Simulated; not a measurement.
Start of a relaxation of AlB₃P₄:

```cif
data_structure
_symmetry_space_group_name_H-M 'P-4m2'
_symmetry_Int_Tables_number 115
_cell_length_a 3.4771
_cell_length_b 3.4771
_cell_length_c 9.8348
_cell_angle_alpha 90.000
_cell_angle_beta 90.000
_cell_angle_gamma 90.000
_cell_volume 118.91
loop_
_atom_site_label
_atom_site_type_symbol
_atom_site_symmetry_multiplicity
_atom_site_Wyckoff_symbol
_atom_site_fract_x
_atom_site_fract_y
_atom_site_fract_z
_atom_site_occupancy
Al1 Al 1 c 0.50000 0.50000 0.50000 1
B1 B 2 e 0.00000 0.00000 0.75000 1
B2 B 1 b 0.50000 0.50000 0.00000 1
P1 P 2 g 0.50000 0.00000 0.87500 1
P2 P 2 g 0.50000 0.00000 0.37500 1
```

Level of theory: DFT PBE, scalar-relativistic, plane waves, PAW. Cutoff 420 eV, Gaussian smearing, Γ-centred meshes. Cell and atoms relax first on a coarse mesh and then on a converged one. In between, the cell is made exact in the group found at 0.06 Å. The steps can't lower the symmetry of their start. No spin polarisation.

A guess keeps its type if space group and coordination stay and the shape of the cell changes little (axis ratios within about 15 %, angles within 6°); the volume may change.

**Question.** Does this structure survive the relaxation?

**Answer.** It keeps its type. The symmetry stays P-4m2 (No. 115). The volume per atom shrinks by 7.4 %, from 14.9 to 13.8 Å³. The shortest distance goes from 2.13 Å (Al–P and B–P) to 2.00 Å (B–P). The ratio c/a of the conventional cell changes by a factor of 1.04. Counting neighbours within 15 % of an atom's shortest distance, the start has Al 4, B 4, P 4 and the end Al 4, B 4, P 4.

The last run used a 10×10×4 mesh (in the run's order of axes) for its 8-atom cell and Gaussian smearing of 0.02 eV. Symmetry constrained the relaxation, so the result can be a saddle point.

Wall times with 8 atoms in the input, where recorded: PBE single point, 4.6 s; PBE cell relaxation (2 runs), 30 to 59 s each. They ran on one thread of Intel Xeon at 2.7 GHz. Launch command: `dft run input.yaml --threads 1 --pin off --max-ram 2560MiB --backend cpu --events-out ev --progress --plain --runs-dir out`. Each time covers all that its run computed. The hosts were shared, so the times are rough. The program was a development build.
